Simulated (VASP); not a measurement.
# A VASP 6.6.1 single-point calculation on ZnSnN₂

INCAR

```
ISMEAR = -1
GGA = PE
NBANDS = 26
PREC = Accurate
LREAL = .FALSE.
NSW = 0
SIGMA = 0.02
EDIFF = 1E-7
IBRION = -1
ISIF = 2
ENCUT = 520
LCHARG = .FALSE.
LASPH = .TRUE.
LWAVE = .FALSE.
NELM = 120
```

KPOINTS

```
KPOINTS created by Atomic Simulation Environment
0
Monkhorst-Pack
8 8 8
0 0 0
```

POSCAR

```
Zn Sn N
 1.0000000000000000
     1.6091965652812570    0.9290700701274882    5.6490733431027413
    -1.6091965652812570    0.9290700701274882    5.6490733431027413
     0.0000000000000000   -1.8581401403049758    5.6490733430945186
 Zn  Sn  N
   1   1   2
Cartesian
  1.6091965652812565  0.9290700701273598  5.6925847007992862
  0.0000000000000000 -0.0000000000246408  8.3519336385371066
 -0.0000000000000000 -0.0000000000187505  6.3554947954471741
 -0.0000000000000000 -0.0000000000439794 14.9066952629836162
```

The recommended PBE PAW datasets give the neutral cell 36 valence electrons.

Command

```
mpirun -np 1 vasp_std
```

Problem. Predict the outcome of this run.

Solution. It converged. Results: gap between bands v and c on the k mesh -0.03 eV (bands overlap: a metal); least direct gap on the k mesh 0.00 eV; pressure 17.8 GPa; largest force 0.26 eV/Å. Band v is the last that the valence electrons fill when counted band by band, and c is the next.

OSZICAR

```
N       E                     dE             d eps       ncg     rms          rms(c)
DAV:   1     0.311529021301E+03    0.31153E+03   -0.18175E+04  3186   0.218E+03
DAV:   2     0.148270011548E+02   -0.29670E+03   -0.28226E+03  3266   0.463E+02
DAV:   3    -0.234916481097E+02   -0.38319E+02   -0.37621E+02  3596   0.155E+02
DAV:   4    -0.248346793596E+02   -0.13430E+01   -0.13365E+01  3688   0.308E+01
DAV:   5    -0.248568332376E+02   -0.22154E-01   -0.22148E-01  3670   0.417E+00    0.143E+01
DAV:   6    -0.204155799583E+02    0.44413E+01   -0.89085E+00  4808   0.681E+01    0.760E+00
DAV:   7    -0.206341674718E+02   -0.21859E+00   -0.31137E+00  3202   0.126E+01    0.445E+00
DAV:   8    -0.206032714542E+02    0.30896E-01   -0.33415E-01  4310   0.627E+00    0.124E+00
DAV:   9    -0.205788213636E+02    0.24450E-01   -0.10258E-01  4782   0.462E+00    0.274E-01
DAV:  10    -0.205797233451E+02   -0.90198E-03   -0.12979E-02  3270   0.820E-01    0.186E-01
DAV:  11    -0.205799613550E+02   -0.23801E-03   -0.10515E-03  4088   0.242E-01    0.620E-02
DAV:  12    -0.205799800358E+02   -0.18681E-04   -0.17158E-04  3586   0.119E-01    0.167E-02
DAV:  13    -0.205799831086E+02   -0.30728E-05   -0.21640E-05  3466   0.346E-02    0.579E-03
DAV:  14    -0.205799837729E+02   -0.66428E-06   -0.12535E-06  3408   0.990E-03    0.221E-03
DAV:  15    -0.205799837616E+02    0.11289E-07   -0.21555E-07  3078   0.519E-03
   1 F= -.20579984E+02 E0= -.20579736E+02  d E =-.494791E-03
```

Standard output (part)

```
POSCAR found type information on POSCAR ZnSnN
 POSCAR found :  3 types and       4 ions
 LDA part: xc-table for (Slater+PW92), standard interpolation
 POSCAR, INCAR and KPOINTS ok, starting setup
 WAVECAR not read
 entering main loop
```

The shifted mesh misses Γ, so a band edge there is missed.

On sound settings PBE gives a gap of -0.01 eV on its mesh and a pressure of 17.8 GPa for the intended cell.

Timing: the VASP run behind this (4 atoms in its input) took 4 min of wall time on one MPI rank of Intel Xeon Platinum 8488C. The host was shared with other jobs.
